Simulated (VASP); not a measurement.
# AlGaN2 (P3m1) in VASP: notebook, part 2 of 3

VASP 6.6.1. Earlier steps stand in the parts before.

### Step 3. Single point, r2SCAN

File INCAR:

```
ALGO     = Normal         # electronic algorithm
EDIFF    = 1E-6           # SCF threshold, eV
ENCUT    = 520            # plane-wave cutoff, eV
ISIF     = 2              # what is computed and relaxed
ISMEAR   = 0              # smearing method
KPAR     = 8            
LASPH    = T              # aspherical terms in the spheres
LCHARG   = F              # write CHGCAR
LMIXTAU  = T            
LREAL    = F              # projectors in reciprocal space
LWAVE    = F              # write WAVECAR
METAGGA  = R2SCAN         # meta-GGA
NBANDS   = 36             # bands
NELM     = 150            # most SCF steps
PREC     = Accurate       # precision mode
SIGMA    = 0.03           # smearing width, eV
```

File KPOINTS:

```
k-points
0
Gamma
  10 10 4
```

File POSCAR:

```
AlGaN2                                  
1.0
    3.1724968417      0.0000000000      0.0000000000
   -1.5862484208      2.7474628614     -0.0000000000
    0.0000000000     -0.0000000000     10.2761468908
  Al              Ga              N             
     2     2     4
Direct
     0.0000000000000000    0.0000000000000000    0.2464779464111216
     0.6666666699999979    0.3333333300000021    0.0036520753765705
     0.6666666699999979    0.3333333300000021    0.4972192751020156
     0.0000000000000000    0.0000000000000000    0.7540691521711527
     0.6666666699999979    0.3333333300000021    0.1893929690199583
     0.0000000000000000    0.0000000000000000    0.4321850638005957
     0.6666666699999979    0.3333333300000021    0.6898183070900408
     0.0000000000000000    0.0000000000000000    0.9473952410285412
```

Potentials or basis: VASP PAW PBE potentials, release 64 (Al, Ga_d, N).

Run with:

```
> cat potpaw_PBE.64/Al/POTCAR potpaw_PBE.64/Ga_d/POTCAR potpaw_PBE.64/N/POTCAR > POTCAR
> mpirun -np 8 vasp_std > vasp.out
```

Wall time 2.2 min (8 MPI ranks of Intel Xeon Platinum 8488C (Sapphire Rapids), shared host); peak memory 0.35 GiB.

The run converged. Its results:

```
Free energy            : -82.1798 eV
Pressure               : -5.0 GPa
Largest force          : 0.036 eV/Å
Band gap on the k mesh : 3.06 eV, direct
```

Forces in eV/Å, atoms in the order of the input:
```
Al   0.000  0.000  0.036
Al   0.000  0.000  0.008
Ga   0.000  0.000 -0.002
Ga   0.000  0.000 -0.021
N    0.000  0.000 -0.023
N    0.000  0.000  0.019
N    0.000  0.000  0.010
N    0.000  0.000 -0.027
```

Stress tensor (GPa, compression positive):
```
-4.94  0.00  0.00
 0.00 -4.94  0.00
 0.00  0.00 -5.04
```

Levels at points of the mesh, in eV from the valence-band top:
| k point | band 23 | band 24 | band 25 | band 26 | band 27 | band 28 | band 29 | band 30 |
| --- | --- | --- | --- | --- | --- | --- | --- | --- |
| (0.00, 0.00, 0.00) | -0.49 | -0.19 | 0.00 | 0.00 | 3.06 | 5.06 | 5.72 | 6.38 |
| (0.50, 0.00, 0.00) | -1.85 | -1.83 | -1.78 | -0.99 | 5.06 | 5.10 | 5.89 | 6.20 |
| (0.00, 0.00, 0.50) | -0.44 | -0.44 | -0.02 | -0.02 | 3.79 | 4.50 | 5.61 | 6.44 |
| (0.50, 0.00, 0.50) | -1.75 | -1.49 | -1.37 | -1.19 | 4.65 | 5.31 | 5.82 | 5.96 |

Caveat: the PAW data sets were made with another functional, which shifts forces and pressure a little. A k mesh can miss the band edges.

### Step 4. Relaxation of cell and atoms, PBE

This run uses another cell than the first one, of 11.25 Å³/atom, 1.005 times its volume.

File INCAR:

```
ALGO     = Normal         # electronic algorithm
EDIFF    = 1E-6           # SCF threshold, eV
EDIFFG   = -0.01          # ionic threshold
ENCUT    = 520            # plane-wave cutoff, eV
GGA      = PE             # functional
IBRION   = 2              # ionic algorithm
ISIF     = 3              # what is computed and relaxed
ISMEAR   = 0              # smearing method
KPAR     = 8            
LASPH    = T              # aspherical terms in the spheres
LCHARG   = F              # write CHGCAR
LREAL    = F              # projectors in reciprocal space
LWAVE    = F              # write WAVECAR
NELM     = 120            # most SCF steps
NSW      = 90             # ionic steps
PREC     = Accurate       # precision mode
SIGMA    = 0.03           # smearing width, eV
```

File KPOINTS:

```
k-points
0
Gamma
  8 8 8
```

File POSCAR:

```
AlGaN2
1.0
   -2.2410000000      2.2410000000      4.4790000000
    2.2410000000     -2.2410000000      4.4790000000
    2.2410000000      2.2410000000     -4.4790000000
Al Ga N
2 2 4
Direct
    0.0000000000      0.0000000000      0.0000000000
    0.7500000000      0.2500000000      0.5000000000
    0.2500000000      0.7500000000      0.5000000000
    0.5000000000      0.5000000000      0.0000000000
    0.3750000000      0.8884984400      0.0134984400
    0.8750000000      0.3615015600      0.9865015600
    0.6384984400      0.6250000000      0.5134984400
    0.1115015600      0.1250000000      0.4865015600
```

Potentials or basis: VASP PAW PBE potentials, release 64 (Al, Ga_d, N).

Run with:

```
> cat potpaw_PBE.64/Al/POTCAR potpaw_PBE.64/Ga_d/POTCAR potpaw_PBE.64/N/POTCAR > POTCAR
> mpirun -np 8 vasp_std > vasp.out
```

OUTCAR:

```text
EDIFF = 1E-6
   EDIFFG = -0.01
   ENCUT = 520
   GGA = PE
   IBRION = 2
   ISIF = 3
   ISMEAR = 0
   LASPH = T
   LREAL = F
   NELM = 120
   NSW = 90
   PREC = Accurate

 ion  position               nearest neighbor table
   1  0.000  0.000  0.000-   6 1.91   8 1.91   7 1.91   5 1.91   2 3.17   2 3.17   2 3.17   2 3.17

   2  0.750  0.250  0.500-   8 1.91   6 1.91   7 1.91   5 1.91   1 3.17   1 3.17   1 3.17   1 3.17

   3  0.250  0.750  0.500-   5 1.98   7 1.98   8 1.98   6 1.98
   4  0.500  0.500  0.000-   7 1.98   5 1.98   6 1.98   8 1.98
   5  0.375  0.888  0.013-   1 1.91   2 1.91   3 1.98   4 1.98
   6  0.875  0.362  0.987-   1 1.91   2 1.91   3 1.98   4 1.98
   7  0.638  0.625  0.513-   1 1.91   2 1.91   4 1.98   3 1.98
   8  0.112  0.125  0.487-   2 1.91   1 1.91   4 1.98   3 1.98

  LATTYP: Found a body centered tetragonal cell.
 ALAT       =     4.4820000000
 C/A-ratio  =     1.9986613119

  Lattice vectors:

 A1 = (  -2.2410000000,   2.2410000000,   4.4790000000)
 A2 = (   2.2410000000,  -2.2410000000,   4.4790000000)
 A3 = (   2.2410000000,   2.2410000000,  -4.4790000000)

Analysis of symmetry for initial positions (statically):
[... 197 lines left out ...]
  -------------------------------------------------------------------------------------
  Total       -0.5303125     -0.5303125     -0.4107590      0.0000000      0.0000000      0.0000000
  in kB       -9.4431667     -9.4431667     -7.3143022      0.0000000      0.0000000      0.0000000
  external PRESSURE =      -8.7335452 kB  Pullay stress =       0.0000000 kB
[... 155 lines left out ...]
--------------------------------------- Ionic step        5  -------------------------------------------

 number of electron      52.0000000 magnetization

 Free energy of the ion-electron system (eV)
  ---------------------------------------------------
  ext. energy  EPLUGINS =         0.00000000
  ---------------------------------------------------
  free energy    TOTEN  =       -54.00254211 eV

  energy without entropy =      -54.00254211  energy(sigma->0) =      -54.00254211

 E-fermi :   5.5141     XC(G=0): -11.2072

 val. band max:        5.3443269366   @ k =   0.0000   0.0000   0.0000
 cond. band min:       8.0576966561   @ k =   0.0000   0.0000   0.0000
 fundamental gap:      2.7133697195
 Fermi energy:         5.5140911205

 k-point     1 :       0.0000    0.0000    0.0000
  band No.  band energies     occupation
      1      -9.9266      2.00000
      2      -8.5953      2.00000
      3      -8.5953      2.00000
      4      -8.5773      2.00000
      5      -7.6411      2.00000
      6      -7.6254      2.00000
[... 805 lines left out ...]
     30      12.3458      0.00000
     31      12.5905      0.00000

 [... further k-points ...]

------------------------ aborting loop because EDIFF is reached ----------------------------------------

  FORCE on cell =-STRESS in cart. coord.  units (eV):
  Direction    XX          YY          ZZ          XY          YZ          ZX
  --------------------------------------------------------------------------------------
  -------------------------------------------------------------------------------------
  Total       -0.0093163     -0.0093163      0.0475659      0.0000000      0.0000000      0.0000000
  in kB       -0.1667017     -0.1667017      0.8511269      0.0000000      0.0000000      0.0000000
  external PRESSURE =       0.1725745 kB  Pullay stress =       0.0000000 kB
[... 23 lines left out ...]
  FREE ENERGIE OF THE ION-ELECTRON SYSTEM (eV)
  ---------------------------------------------------
  free  energy   TOTEN  =       -54.0025421094 eV

  energy  without entropy=      -54.0025421094  energy(sigma->0) =      -54.00254211

 reached required accuracy - stopping structural energy minimisation
```

OSZICAR:

```text
N       E                     dE             d eps       ncg     rms          rms(c)
DAV:   1     0.507434809647E+03    0.50743E+03   -0.24405E+04  3872   0.248E+03
DAV:   2     0.204102646245E+02   -0.48702E+03   -0.47055E+03  4306   0.620E+02
[... 38 lines left out ...]
   4 F= -.54002498E+02 E0= -.54002498E+02  d E =-.121667E-02
       N       E                     dE             d eps       ncg     rms          rms(c)
DAV:   1    -0.540025625529E+02   -0.64150E-04   -0.76464E-03  3686   0.568E-01    0.453E-02
DAV:   2    -0.540025583219E+02    0.42310E-05   -0.26686E-04  4852   0.155E-01    0.275E-02
DAV:   3    -0.540025418859E+02    0.16436E-04   -0.24852E-05  4415   0.736E-02    0.588E-03
DAV:   4    -0.540025421094E+02   -0.22348E-06   -0.75745E-06  4026   0.260E-02
   5 F= -.54002542E+02 E0= -.54002542E+02  d E =-.442002E-04
```

CONTCAR:

```text
AlGaN2
   1.00000000000000
    -2.2366534884916422    2.2366534884916422    4.4746079405617447
     2.2366534884916422   -2.2366534884916422    4.4746079405617447
     2.2366534884916422    2.2366534884916422   -4.4746079405617447
  Al              Ga              N
     2     2     4
Direct
     0.0000000000000000    1.0000000000000000    1.0000000000000000
     0.7500000000000000    0.2500000000000000    0.5000000000000000
     0.2500000000000000    0.7500000000000000    0.5000000000000000
     0.5000000000000000    0.5000000000000000    1.0000000000000000
     0.3750000000000000    0.8887965965806792    0.0137965965806792
     0.8750000000000000    0.3612034034193207    0.9862034034193208
     0.6387965965806792    0.6250000000000000    0.5137965965806792
     0.1112034034193208    0.1250000000000000    0.4862034034193207

  0.00000000E+00  0.00000000E+00  0.00000000E+00
  0.00000000E+00  0.00000000E+00  0.00000000E+00
  0.00000000E+00  0.00000000E+00  0.00000000E+00
  0.00000000E+00  0.00000000E+00  0.00000000E+00
  0.00000000E+00  0.00000000E+00  0.00000000E+00
  0.00000000E+00  0.00000000E+00  0.00000000E+00
  0.00000000E+00  0.00000000E+00  0.00000000E+00
  0.00000000E+00  0.00000000E+00  0.00000000E+00
```

Wall time 2.2 min (8 MPI ranks of Intel Xeon Platinum 8488C (Sapphire Rapids), shared host); peak memory 0.4 GiB.

Results:

```
Free energy                            : -54.0025 eV
Relaxed volume                         : 11.19 Å³/atom
Relaxed cell                           : a = 5.480 Å, b = 5.480 Å, c = 5.480 Å, α = 131.82°, β = 131.82°, γ = 70.51°
Space group after relaxing (to 0.05 Å) : I-42d (No. 122)
Energy gained by relaxing              : 0.2 meV/atom
Ionic steps                            : 5
Pressure after relaxing                : 0.0 GPa
Band gap on the k mesh                 : 2.71 eV, direct
```

Step by step:
```
step  energy change (eV)  largest force (eV/Å)  pressure (GPa)  volume (Å³)
   1              0.0000                0.0275           -0.87        89.98
   2             -0.0004                0.0011            0.79        89.18
   3             -0.0012                0.0128            0.02        89.54
   4             -0.0012                0.0118            0.07        89.53
   5             -0.0013                0.0002            0.02        89.54
```

Final structure:
```yaml
crystal:
  lattice:
    - [-2.23665, 2.23665, 4.47461]
    - [2.23665, -2.23665, 4.47461]
    - [2.23665, 2.23665, -4.47461]
  atoms:
    - { symbol: Al, position: [0.00000, 0.00000, 0.00000] }
    - { symbol: Al, position: [0.75000, 0.25000, 0.50000] }
    - { symbol: Ga, position: [0.25000, 0.75000, 0.50000] }
    - { symbol: Ga, position: [0.50000, 0.50000, 0.00000] }
    - { symbol: N, position: [0.37500, 0.88880, 0.01380] }
    - { symbol: N, position: [0.87500, 0.36120, 0.98620] }
    - { symbol: N, position: [0.63880, 0.62500, 0.51380] }
    - { symbol: N, position: [0.11120, 0.12500, 0.48620] }
```

(Part 2 of 3 ends here.)
